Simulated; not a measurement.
# Ga2AsP: what a guessed cell relaxes into, part 2 of 2

Where does this trial cell of Ga2AsP go when cell and atoms are let free?

DFT PBE, scalar-relativistic, plane waves, PAW.

## (4) Full relaxation

The end of the coarse run is made exact in the group found at a tolerance of 0.06 Å and reduced to its primitive cell.

input.yaml reads:

```yaml
crystal:
  lattice:
    - [3.9597286666, 0.0, 0.0]
    - [-1.9798643333, 3.4292256174, 0.0]
    - [0.0, 0.0, 6.5271646274]
  atoms:
    - { symbol: Ga, position: [0.3333333333, 0.6666666667, 0.9927393727] }
    - { symbol: Ga, position: [0.6666666667, 0.3333333333, 0.5075006831] }
    - { symbol: P, position: [0.6666666667, 0.3333333333, 0.8742798306] }
    - { symbol: As, position: [0.3333333333, 0.6666666667, 0.3734800935] }
basis:
  ecutwfc: 420
kpoints:
  mp_grid: { grid: [12, 12, 4] }
hamiltonian:
  xc: pbe
scf:
  occupations: { method: gaussian, width: 0.02 }
output:
  forces: true
  stress: true
  eigenvalues: true
relax:
  adjacent_minimum: "off"
  f_tol: 0.01
  max_steps: 80
  cell: { stress_tol: 0.05 }
```

Run with:

```
dft run input.yaml --threads 1 --pin off --max-ram 2560MiB --backend cpu --events-out ev --progress --plain --runs-dir out
```

Output, cut to the lines that bear on the results:

```text
Warning: RAYON_NUM_THREADS=1 ignored (pool sized by the plan → 1); use --threads N
[...]
Pseudopotentials: kind: paw
Pseudopotential: Ga, paw, valence charge 13, recommended cutoff 420 eV (normal), Ga.paw
Pseudopotential: P, paw, valence charge 5, recommended cutoff 420 eV (normal), P.paw
Pseudopotential: As, paw, valence charge 15, recommended cutoff 420 eV (normal), As.paw
Functional definition: PBE
[...]
Crystal: 4 atoms, lattice volume = 88.631 Å³
Basis set: ecut = 420 eV, 1761 PW (Γ), exchange–correlation on 54×54×90 points (8 copies of the dense FFT grid, shifted against one another)
Bands: 28, of which v1, the nominal top of the filled ones, is band 23 counted from 1 (22 counted from 0)
Symmetry: 6 space group operations
Space group: P3m1 (ITA 156), of the structure as read, at distance tolerance 4.5e-5 Å
k-points: 69 of 576 (time reversal used)
[...]
        0.036037       0.000000      -0.000000
        0.000000       0.036037       0.000000
       -0.000000       0.000000       0.046758
  P = ⅓ Tr σ = 0.0396 GPa (0.396 kbar)
--- Band table (eV; the first three rows and the last of 69) ---
[... band rows left out ...]
[...]
--- Relaxed structure (2 steps of the walk, 2 accepted, 1 SCFs on fresh bases) ---
  F+E_penalty+E_count = -13179.33545421 eV   max|allowed force component| = 7.018e-3 eV/Å   (the final SCF, on the basis selected at the relaxed cell)
  cell:  # Å, volume = 88.8816 Å³
    - [3.9631537384097215, 0.0, 5.740155304899572e-19]
    - [-1.9815768692048608, 3.4321918165660863, -2.8700776524497544e-19]
    - [9.461996469047166e-19, 3.0074500611048108e-33, 6.53430269726096]
  atoms:
    - { symbol: Ga, position: [0.33333333333333337, 0.6666666666666667, 0.9922759287596389] }
    - { symbol: Ga, position: [0.6666666666666665, 0.33333333333333326, 0.5079306502646476] }
    - { symbol: P, position: [0.6666666666666665, 0.33333333333333326, 0.8744807752902387] }
    - { symbol: As, position: [0.33333333333333337, 0.6666666666666667, 0.37331262558547423] }
```

Wall time 57 s (1 thread of AMD EPYC 7R43 (Zen 3), shared host); peak memory 0.5 GiB.

Step by step:

| step | energy from step 1 (eV/cell) | largest force component (eV/Å) | pressure (GPa) | volume (Å³) |
| --- | --- | --- | --- | --- |
| 1 | 0.0000 | 0.0325 | 0.24 | 88.63 |
| 2 | -0.0002 | 0.0070 | 0.04 | 88.88 |
| 3 | -0.0003 | 0.0070 | 0.04 | 88.88 |

Step 1 is the start. Step 3 repeats the geometry before it on a plane-wave basis chosen anew for that cell, so its energy need not be comparable with the rows above.

|  | before | after | change |
| --- | --- | --- | --- |
| a (Å) | 3.960 | 3.963 | +0.1 % |
| b (Å) | 3.960 | 3.963 | +0.1 % |
| c (Å) | 6.527 | 6.534 | +0.1 % |
| volume (Å³/atom) | 22.16 | 22.22 | +0.3 % |
| shortest distance (Å) | 2.394 | 2.395 | 0.0 % |
| space group (0.01 Å) | P3m1 | P3m1 | same |

Forces and stress were held to the start's 6 operations: a distortion of lower symmetry was not tested.

## (5) Changing settings: accuracy high

Changes to input.yaml since step 4:

```diff
@@ -20,4 +20,4 @@
   forces: true
+  eigenvalues: true
   stress: true
-  eigenvalues: true
 relax:
@@ -27 +27,2 @@
   cell: { stress_tol: 0.05 }
+accuracy: high
```

Run with:

```
dft run input.yaml --threads 1 --pin off --max-ram 2560MiB --backend cpu --events-out ev --progress --plain --runs-dir out
```

Output, cut to the lines that bear on the results:

```text
Warning: RAYON_NUM_THREADS=1 ignored (pool sized by the plan → 1); use --threads N
[...]
Pseudopotentials: kind: paw
Pseudopotential: Ga, paw, valence charge 13, recommended cutoff 420 eV (normal), Ga.paw
Pseudopotential: P, paw, valence charge 5, recommended cutoff 420 eV (normal), P.paw
Pseudopotential: As, paw, valence charge 15, recommended cutoff 420 eV (normal), As.paw
Functional definition: PBE
[...]
Crystal: 4 atoms, lattice volume = 88.631 Å³
Basis set: ecut = 420 eV, 1761 PW (Γ), exchange–correlation on 64×64×100 points (8 copies of the dense FFT grid, shifted against one another)
Bands: 28, of which v1, the nominal top of the filled ones, is band 23 counted from 1 (22 counted from 0)
Symmetry: 6 space group operations
Space group: P3m1 (ITA 156), of the structure as read, at distance tolerance 4.5e-5 Å
k-points: 69 of 576 (time reversal used)
[...]
        0.036037       0.000000       0.000000
        0.000000       0.036037      -0.000000
        0.000000      -0.000000       0.046758
  P = ⅓ Tr σ = 0.0396 GPa (0.396 kbar)
--- Band table (eV; the first three rows and the last of 69) ---
[... band rows left out ...]
[...]
--- Relaxed structure (2 steps of the walk, 2 accepted, 1 SCFs on fresh bases) ---
  F+E_penalty+E_count = -13179.33545421 eV   max|allowed force component| = 7.018e-3 eV/Å   (the final SCF, on the basis selected at the relaxed cell)
  cell:  # Å, volume = 88.8816 Å³
    - [3.9631537375048413, 0.0, 5.740149236821531e-19]
    - [-1.9815768687524207, 3.432191815782437, -2.8700746184107815e-19]
    - [9.461986466507175e-19, -3.0074500611048108e-33, 6.534302685238322]
  atoms:
    - { symbol: Ga, position: [0.3333333333333333, 0.6666666666666666, 0.9922759243194732] }
    - { symbol: Ga, position: [0.6666666666666666, 0.33333333333333326, 0.5079306538370133] }
    - { symbol: P, position: [0.6666666666666666, 0.33333333333333326, 0.8744807785938785] }
    - { symbol: As, position: [0.3333333333333333, 0.6666666666666666, 0.3733126231496347] }
```

Wall time 61 s (1 thread of AMD EPYC 7R43 (Zen 3), shared host); peak memory 0.5 GiB.

```tsv
run	ending	energy change	pressure (GPa)	gap (eV)	force (eV/Å)	cycles	time
step 4	converged	0	0.0	0.71	0.01	-	57 s
variant	converged	0.0 meV/atom	0.0	0.71	0.01	-	61 s
```

The changed input (accuracy level) leaves the energy the same to the digits printed.

## (6) Results

This closing draws on all 2 parts. Changes of volume or cell count from the first structure of part 1.

| quantity | value |
| --- | --- |
| symmetry at the end (tolerance 0.02 Å) | space group P3m1 (No. 156) |
| conventional cell | a = 3.963 Å, b = 3.963 Å, c = 6.534 Å, α = 90.00°, β = 90.00°, γ = 120.00° |
| volume | 22.22 Å³/atom |
| energy over the elements, black P | -0.37 eV/atom |
| gap on the mesh | 0.71 eV |

In words: The space group P3m1 (No. 156) is kept, and the volume per atom grows by 9.7 % from the first guess. A negative formation energy is needed for stability but isn't enough; other structures and compounds were not set against it here. No finished test with a distortion of lower symmetry is shown, so the end may be a saddle point.
